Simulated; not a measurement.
Cu Kα1 powder pattern (kinematic, no thermal factors).
| 2θ (°) | relative intensity |
| --- | --- |
| 17.77 | 15 |
| 17.99 | 28 |
| 20.09 | 21 |
| 25.39 | 4 |
| 27.82 | 14 |
| 32.07 | 59 |
| 32.47 | 57 |
| 33.33 | 3 |
| 36.00 | 4 |
| 36.44 | 17 |
| 36.90 | 10 |
| 37.58 | 4 |
| 37.92 | 100 |
| 40.83 | 2 |
| 42.27 | 14 |
| 45.51 | 41 |
| 45.81 | 40 |
| 46.46 | 3 |
| 48.97 | 4 |
| 49.23 | 3 |
| 49.25 | 2 |
| 52.16 | 1 |
| 53.28 | 2 |
| 53.60 | 23 |
| 54.18 | 18 |
| 55.23 | 17 |
| 55.94 | 8 |
| 57.48 | 2 |
| 57.56 | 3 |
| 58.37 | 3 |
| 58.57 | 3 |
| 59.19 | 2 |
| 59.35 | 3 |
| 63.62 | 3 |
| 64.60 | 16 |
| 65.31 | 16 |
| 66.78 | 2 |
| 67.06 | 6 |
| 67.80 | 2 |
| 67.99 | 6 |
| 68.34 | 1 |
| 69.58 | 16 |
| 71.85 | 1 |
| 73.60 | 20 |
| 74.27 | 19 |
| 76.23 | 2 |
| 80.91 | 2 |
| 81.05 | 11 |
| 81.65 | 5 |
| 82.51 | 5 |
| 83.45 | 9 |
| 83.66 | 9 |
| 83.87 | 2 |
| 84.40 | 1 |
| 85.20 | 1 |
| 86.19 | 1 |
| 88.97 | 4 |
| 89.62 | 3 |

The pattern is computed from a structure relaxed with DFT PBE, scalar-relativistic, plane waves, PAW. No spin polarisation. Its elements are Ni, Pt, Si.

Give the structure.

Si$_{3}$NiPt$_{2}$.
Space group Pmmn:1 (No. 59). a = 3.383 Å, b = 9.972 Å, c = 4.927 Å, α = 90.00°, β = 90.00°, γ = 90.00°
```
atom  site  symmetry       x       y       z
  Si    4e       m.. 0.5000  0.1570  0.1693
  Si    2a       mm2  0.5000  0.5000  0.1477
  Ni    2a       mm2  0.5000  0.5000  0.6686
  Pt    4e       m.. 0.5000  0.1659  0.6745
```

A pattern alone doesn't exclude other cells with like lines; this is the one computed.

It was reached by relaxing an invented guess, and it needn't be the stable form of this composition.

Wall times with 12 atoms in the input, where recorded: PBE single point, 2.1 min; PBE cell relaxation, 4.8 min. They ran on 4 threads of Intel Xeon at 2.5 GHz (Skylake/Cascade Lake). Launch command: `dft run input.yaml --threads 4 --pin off --max-ram 8192MiB --backend cpu --events-out ev --progress --plain --runs-dir out`. The times give a sense of scale, and aren't a controlled comparison. The hosts were shared, and the program was a development build.
